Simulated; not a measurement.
# Structure search for Zn2CdSe3

The calculation used DFT PBE, scalar-relativistic, plane waves, PAW. Settings: cutoff 420 eV, Γ-centred meshes spaced at most about 0.3 Å⁻¹, and about 0.25 Å⁻¹ or finer for metals (2π included), Gaussian smearing. No spin polarisation.

Formation energies are uncorrected and refer to the elements' standard structures at the same level.

All energies are static (0 K, no zero-point motion). Only the structures computed here compete, so a lower one can exist. Kohn–Sham gaps at this level usually fall short of measured ones. The zero gap of Cmmm at 23.3 Å³/atom, Cmmm at 24.9 Å³/atom may come from the functional, which often closes small gaps. The reference form of Se is held partly by dispersion forces, which this level lacks.

Invented guesses were relaxed alike, and ends that match in structure were merged. ΔE counts from the first row. Coordination counts Se atoms around Cd and Zn (those within 1.25 times the shortest such distance or 1.15 times the sum of covalent radii, 1.27 where that leaves under three; a plus sign parts nearer from farther groups; the shortest distance is added where it exceeds 1.18 times the sum of covalent radii). The ends were matched against large subsets of the Crystallography Open Database and the Materials Project, so a missing match doesn't prove that a structure is unreported.

```tsv
#	reached from	type and space group	atoms	Å³/atom	coordination	ΔE (meV/atom)	gap on mesh (eV)	in databases	checks
1	a cell proposed by chemical analogy	Cmc2_1 (No. 36)	12	25.4	Zn 4, Cd 4	0	0.92	no match	-
2	a cell proposed by chemical analogy	Cc (No. 9)	12	25.4	Zn 4, Cd 4	1	0.87	no match	-
3	a cell proposed by chemical analogy	Imm2 (No. 44)	6	25.4	Zn 4, Cd 4	1	0.83	no match	-
4	a cell proposed by chemical analogy	I-4m2 (No. 119)	6	25.5	Zn 4, Cd 4	5	0.82	no match	-
5	Zn and Cd ordered on zinc blende sites	P3m1 (No. 156)	6	25.5	Zn 4, Cd 4	16	0.70	no match	no imaginary mode on a 2×2×1 q mesh
6	Zn and Cd ordered on wurtzite sites	P3m1 (No. 156)	12	25.6	Zn 4, Cd 4	18	0.67	no match	-
7	Li2PrO3 type (Cmmm)	Cmmm (No. 65)	6	23.3	Zn 1+4, Cd 6	269	0.00	no match	-
8	LaAl2Ag3 type (Cmmm)	Cmmm (No. 65)	6	24.9	Zn 4, Cd 2	596	0.00	no match	-
9	NdB2Ir3 type (P6/mmm)	P6/mmm (No. 191)	6	25.0	Zn 6, Cd 12 from 4.1 Å	696	0.00	no match	-
10	random cell	I4/mmm (No. 139)	6	25.7	Zn 2, Cd 2	962	0.00	no match	-
11	random cell	P6/mmm (No. 191)	6	32.8	Zn 3, Cd 2	1051	0.00	no match	-
12	random cell	P6/mmm (No. 191)	6	32.6	Zn 6 from 3.9 Å, Cd 2	1051	0.00	no match	-
```

The first two are tied within the noise. The first: Space group Cmc2_1 (No. 36), orthorhombic, a = 12.469 Å, b = 7.204 Å, c = 6.800 Å. Around Zn lie 4 Se at 2.48–2.49 Å; around Cd lie 4 Se at 2.68 Å; around Se on a site of symmetry 1 lie 3 Zn at 2.48–2.49 Å and 1 Cd at 2.68 Å; around Se on a site of symmetry m lie 2 Zn at 2.48 Å and 2 Cd at 2.68 Å. Its energy over the elements is −0.680 eV/atom. A negative formation energy is needed for stability but isn't enough: competing phases decide. An observed structure of this formula, if there is one, may be missing.

```cif
data_structure
_symmetry_space_group_name_H-M 'Cmc2_1'
_symmetry_Int_Tables_number 36
_cell_length_a 12.4694
_cell_length_b 7.2038
_cell_length_c 6.7996
_cell_angle_alpha 90.000
_cell_angle_beta 90.000
_cell_angle_gamma 90.000
_cell_volume 610.79
loop_
_atom_site_label
_atom_site_type_symbol
_atom_site_symmetry_multiplicity
_atom_site_Wyckoff_symbol
_atom_site_fract_x
_atom_site_fract_y
_atom_site_fract_z
_atom_site_occupancy
Zn1 Zn 8 b 0.33046 0.16357 0.00014 1
Cd1 Cd 4 a 0.50000 0.67250 0.00054 1
Se1 Se 8 b 0.67651 0.84275 0.13369 1
Se2 Se 4 a 0.50000 0.31424 0.10681 1
```

The second: Space group Cc (No. 9), monoclinic, a = 7.199 Å, b = 12.506 Å, c = 7.182 Å, β = 109.2°. Zn on its first site is surrounded by 4 Se at 2.48–2.50 Å; Zn on its second site has 4 Se at 2.48–2.51 Å; Cd has 4 Se at 2.66–2.67 Å; Se on its first site is surrounded by 2 Zn at 2.48 Å and 2 Cd at 2.66–2.67 Å; 2 more sites not described. Counting Se atoms around Cd and Zn, the first and the second both have Zn 4, Cd 4. Shaken at random and relaxed again, row 5 came back. Cells without such a test can be saddle points.

```cif
data_structure
_symmetry_space_group_name_H-M 'P 1'
_symmetry_Int_Tables_number 1
_cell_length_a 7.2148
_cell_length_b 7.2148
_cell_length_c 7.1822
_cell_angle_alpha 99.440
_cell_angle_beta 99.440
_cell_angle_gamma 120.145
_cell_volume 305.33
loop_
_atom_site_label
_atom_site_type_symbol
_atom_site_fract_x
_atom_site_fract_y
_atom_site_fract_z
_atom_site_occupancy
Zn1 Zn 0.70848 0.54239 0.37516 1
Zn2 Zn 0.54239 0.70848 0.87516 1
Zn3 Zn 0.87047 0.37875 0.87455 1
Zn4 Zn 0.37875 0.87047 0.37455 1
Cd1 Cd 0.03910 0.21237 0.37656 1
Cd2 Cd 0.21237 0.03910 0.87656 1
Se1 Se 0.08211 0.89585 0.48505 1
Se2 Se 0.43657 0.60006 0.50762 1
Se3 Se 0.89585 0.08211 0.98505 1
Se4 Se 0.60006 0.43657 0.00762 1
Se5 Se 0.73105 0.25280 0.50607 1
Se6 Se 0.25280 0.73105 0.00607 1
```
